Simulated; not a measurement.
**NaGdS2 (NaFeO2 type): equation of state**

The task here is to estimate one member of a computed series from the others.

Method: DFT PBE+U (U_eff = 6 eV on Gd 4f), scalar-relativistic, plane waves, PAW.

16 further runs of the same task are left out: 3 that didn't finish, 13 set aside as unsound or not needed.

## The starting structure

Symmetry: R-3m, No. 166, trigonal system. The conventional cell has a = 4.038 Å, b = 4.038 Å, c = 20.072 Å, α = 90.00°, β = 90.00°, γ = 120.00°. Na (site symmetry -3m) has 6 S at 2.95 Å as nearest neighbours. Gd (site symmetry -3m) has 6 S at 2.79 Å as nearest neighbours. S (site symmetry 3m) has 3 Gd at 2.79 Å and 3 Na at 2.95 Å as nearest neighbours.

Coordinates:

```
Na Gd S
1.0
     2.01877    1.16554    6.69073
    -2.01877    1.16554    6.69073
     0.00000   -2.33108    6.69073
Na Gd S
1 1 2
Direct
  0.50000 0.50000 0.50000
  0.00000 0.00000 0.00000
  0.25708 0.25708 0.25708
  0.74292 0.74292 0.74292
```

This cell comes from an earlier session at PBE+U (U_eff = 6 eV on Gd 4f): 23.614 Å³/atom at -0.01 GPa, on a 8×8×8 mesh.

Volume factors to run: 0.980, 1.020, 0.960, 1.040, 1.070, 1.100, 0.945.

The first run:

input.yaml reads:

```yaml
crystal:
  lattice:
    - [2.0052221249, 1.1577155337, 6.6458285924]
    - [-2.0052221249, 1.1577155337, 6.6458285924]
    - [0.0, -2.3154310671, 6.6458285925]
  atoms:
    - { symbol: Na, position: [0.5, 0.5, 0.5] }
    - { symbol: Gd, position: [0.0, 0.0, 0.0], spin: 7.68 }
    - { symbol: S, position: [0.2570754548, 0.2570754548, 0.2570754548] }
    - { symbol: S, position: [0.7429245452, 0.7429245452, 0.7429245452] }
basis:
  ecutwfc: 420
  ecutrho_ratio: 4
kpoints:
  mp_grid: { grid: [8, 8, 8] }
hamiltonian:
  xc: pbe
  hubbard:
    sites:
      - { species: Gd, l: f, u_eff: 6.0, starting_ns: start.occupation_matrices }
    ns_hold: { iters: 6 }
scf:
  occupations: { method: gaussian, width: 0.05 }
  lower_state_search: "off"
output:
  forces: true
  stress: true
  eigenvalues: true
  populations: true
magnetization:
  spin_polarized: true
relax:
  f_tol: 0.01
  max_steps: 40
  cell: { stress_tol: 0.1, fix: [volume] }
```

The open shells start from the occupation matrices of the run at the neighbouring geometry (file start.occupation_matrices).

Among the steps run: Scaling the volume by 0.980; Scaling the volume by 1.020; Scaling the volume by 0.960; Volume × 1.040; Scaling the volume by 1.070; Volume × 1.100; At 0.945 of the relaxed volume.

One of the session's tables, all rows but one given; the rest of the session is left out.

It belongs to the step «Energy and pressure against volume». 

| volume (Å³/atom) | energy (meV/atom) | pressure (GPa) | gap (eV) |
| --- | --- | --- | --- |
| 22.316 | 10.46 | 2.72 | 1.86 |
| 22.670 | 5.36 | 1.89 | 1.90 |
| 23.142 | 1.28 | 0.88 | 1.95 |
| 23.614 | 0.00 | -0.01 | 1.99 |
| 24.087 | ? | ? | ? |
| 24.559 | 4.70 | -1.55 | 2.06 |
| 25.268 | 13.60 | -2.47 | 2.11 |
| 25.976 | 26.34 | -3.27 | 2.16 |

Estimate the missing values for volume (Å³/atom) = 24.087.

Worked estimate for «energy (meV/atom)». A straight line through the neighbours (23.614, 0.00) and (24.559, 4.70) gives 0.00 + (4.70 − 0.00) × (24.087 − 23.614) / (24.559 − 23.614) = 2.35; a parabola fitted to 4 rows on both sides gives 1.28.

The run gave: energy (meV/atom): 1.22; pressure (GPa): -0.81; gap (eV): 2.03. In «energy (meV/atom)» the line misses by +1.13 and the parabola by +0.06.

Limits of these values: Warnings in the runs' records: stability check not made.

Cost: 8 of the runs behind this (inputs of 4 atoms) needed 71 s to 1.9 min of wall time each (median 99 s), on 2 threads (processor not recorded). The program was a development build.
